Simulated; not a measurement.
## Kick test of a cell of ZrZnC

It was reached by relaxing an invented guess, and it needn't be the stable form of this composition.

Level of theory: DFT PBE, scalar-relativistic, plane waves, PAW. Cutoff 420 eV; k points 14×14×12 on the computed 3-atom cell (Γ-centred); Gaussian smearing, width 0.10 eV; no spin polarisation.

The cell below (3 atoms, space group P4/mmm (No. 123)) is relaxed within its symmetry.

```xyz
3
Lattice="3.2770 0.0000 0.0000 0.0000 3.2770 0.0000 0.0000 0.0000 4.0163" Properties=species:S:1:pos:R:3 pbc="T T T"
Zr    1.6385    1.6385    0.0000
Zn    0.0000    0.0000    2.0082
C     0.0000    0.0000    0.0000
```

For the test a repeat of it with 6 atoms (edges 3.28, 4.02, 6.55 Å) was strained at random (σ = 1.5 % a component), the atoms were moved at random (σ = 0.15 Å), and all was relaxed again on a coarse 6×6×4 mesh (in the run’s order of axes) with 0.20 eV smearing, with no symmetry imposed.

Question: Is the structure stable against such a distortion?

Answer: It returns, within 1 meV/atom of the unmoved cell on that mesh and with the same symmetry when read at 0.1 Å. No instability shows in this cell; modes of other wave vectors, which need another repeat, aren't tested.

Wall-clock times, where recorded: PBE single point (6 atoms), 4.5 s; PBE cell relaxation (2 runs, 3 to 6 atoms), 30 to 61 s each. They ran on one thread of Intel Xeon 6975P-C (Granite Rapids). This isn't a like-for-like benchmark. The hosts were shared, and the program was a development build.
